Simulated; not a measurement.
What strain does to Mg2Si (antifluorite)

Mg2Si (antifluorite), relaxed with r2SCAN in a plane-wave code. Space group Fm-3m (No. 225), cubic; conventional cell a = 6.338 Å, 21.22 Å³ an atom. Si has 8 Mg at 2.74 Å; Mg has 4 Si at 2.74 Å.

The axes x, y and z are those of this cell:
```
Si Mg
1.0
     0.00000    3.16896    3.16896
     3.16896    0.00000    3.16896
     3.16896    3.16896    0.00000
Si Mg
1 2
Cartesian
  0.0000 0.0000 0.0000
  1.5845 1.5845 1.5845
  4.7534 4.7534 4.7534
```

Unstrained: The r2SCAN gap is indirect, 0.445 eV (Γ to X), below the direct gap of 2.481 eV at X. The HSE06 gap is indirect, 0.562 eV (Γ to X), below the direct gap of 2.538 eV at Γ. Meshes: r2SCAN 8×8×8, HSE06 6×6×6. Strains are changes of length per length. After each strain the atoms were relaxed again with r2SCAN within the symmetry that the strain leaves, so tilts or polar shifts that break it weren't tested; points keep the names that they have in the unstrained zone. No spin polarisation and no zero-point or thermal motion.

Changes of the least gap in eV (an overlap counts as a negative gap):

| strain | volume change (%) | space group | r2SCAN | HSE06 | energy rise, r2SCAN (meV/atom) |
| --- | --- | --- | --- | --- | --- |
| epitaxial -4.0 % in the plane normal to [111], free normal strain +1.75 % | -6.2 | R-3m | -0.322 | -0.317 | 32.8 |
| epitaxial -3.0 % in the plane normal to [111], free normal strain +1.28 % | -4.7 | R-3m | -0.221 | -0.217 | 18.0 |
| epitaxial -2.0 % in the plane normal to [111], free normal strain +0.83 % | -3.2 | R-3m | -0.132 | -0.128 | 7.8 |
| epitaxial -1.0 % in the plane normal to [111], free normal strain +0.44 % | -1.6 | R-3m | -0.056 | -0.055 | 1.9 |
| epitaxial +1.0 % in the plane normal to [111], free normal strain -0.43 % | +1.6 | R-3m | -0.045 | -0.044 | 1.8 |
| epitaxial +2.0 % in the plane normal to [111], free normal strain -0.77 % | +3.2 | R-3m | -0.103 | -0.102 | 7.0 |
| epitaxial +3.0 % in the plane normal to [111], free normal strain -1.13 % | +4.9 | R-3m | -0.173 | -0.172 | 15.5 |
| epitaxial +4.0 % in the plane normal to [111], free normal strain -1.49 % | +6.6 | R-3m | -0.246 | -0.244 | 26.8 |

Epitaxial -4.0 % in the plane normal to [111], free normal strain +1.75 %. HSE06: the gap goes from 0.562 to 0.245 eV (-0.317 eV); with r2SCAN the top three valence levels at Γ, degenerate before, become 2+1 from the top over 406 meV. Stress change with r2SCAN, compression positive: xx +4.42, yy +4.42, zz +4.42, xy -2.22, xz -2.22, yz -2.22 GPa.

Epitaxial -3.0 % in the plane normal to [111], free normal strain +1.28 %. HSE06: the gap goes from 0.562 to 0.345 eV (-0.217 eV); with r2SCAN the top three valence levels at Γ, degenerate before, become 2+1 from the top over 285 meV. Stress change with r2SCAN, compression positive: xx +3.18, yy +3.18, zz +3.18, xy -1.60, xz -1.60, yz -1.60 GPa.

Epitaxial -2.0 % in the plane normal to [111], free normal strain +0.83 %. HSE06: the gap goes from 0.562 to 0.434 eV (-0.128 eV); with r2SCAN the top three valence levels at Γ, degenerate before, become 2+1 from the top over 178 meV. Stress change with r2SCAN, compression positive: xx +2.03, yy +2.03, zz +2.03, xy -1.02, xz -1.02, yz -1.02 GPa.

Epitaxial -1.0 % in the plane normal to [111], free normal strain +0.44 %. HSE06: the gap goes from 0.562 to 0.507 eV (-0.055 eV); with r2SCAN the top three valence levels at Γ, degenerate before, become 2+1 from the top over 85 meV. Stress change with r2SCAN, compression positive: xx +0.95, yy +0.95, zz +0.95, xy -0.50, xz -0.50, yz -0.50 GPa.

Epitaxial +1.0 % in the plane normal to [111], free normal strain -0.43 %. HSE06: the gap goes from 0.562 to 0.518 eV (-0.044 eV); with r2SCAN the top three valence levels at Γ, degenerate before, become 1+2 from the top over 74 meV. Stress change with r2SCAN, compression positive: xx -0.87, yy -0.87, zz -0.87, xy +0.46, xz +0.46, yz +0.46 GPa.

Epitaxial +2.0 % in the plane normal to [111], free normal strain -0.77 %. HSE06: the gap goes from 0.562 to 0.460 eV (-0.102 eV); with r2SCAN the top three valence levels at Γ, degenerate before, become 1+2 from the top over 132 meV. Stress change with r2SCAN, compression positive: xx -1.70, yy -1.70, zz -1.70, xy +0.86, xz +0.86, yz +0.86 GPa.

Epitaxial +3.0 % in the plane normal to [111], free normal strain -1.13 %. HSE06: the gap goes from 0.562 to 0.390 eV (-0.172 eV); with r2SCAN the top three valence levels at Γ, degenerate before, become 1+2 from the top over 182 meV. Stress change with r2SCAN, compression positive: xx -2.44, yy -2.44, zz -2.44, xy +1.23, xz +1.23, yz +1.23 GPa.

Epitaxial +4.0 % in the plane normal to [111], free normal strain -1.49 %. HSE06: the gap goes from 0.562 to 0.318 eV (-0.244 eV); with r2SCAN the top three valence levels at Γ, degenerate before, become 1+2 from the top over 222 meV. Stress change with r2SCAN, compression positive: xx -3.11, yy -3.11, zz -3.11, xy +1.57, xz +1.57, yz +1.57 GPa.

The meshes of the hybrids are coarse, so their gaps aren't converged to the digits shown.

The splittings at Γ are without spin-orbit coupling, which regroups them where it is of like size or larger.

Wall-clock times with 3 atoms in the input: r2SCAN single point (9 runs), 2.1 to 3.9 s each on 2 threads; HSE06 single point (9 runs), 14 to 18 s each on one NVIDIA H100 GPU, with 2 threads. They ran on 2 threads of AMD EPYC 7R13 (Zen 3), plus one NVIDIA H100 GPU for 9 of the runs. The times give a sense of scale, and aren't a controlled comparison. The hosts were shared, so the times are rough. The program was a development build.
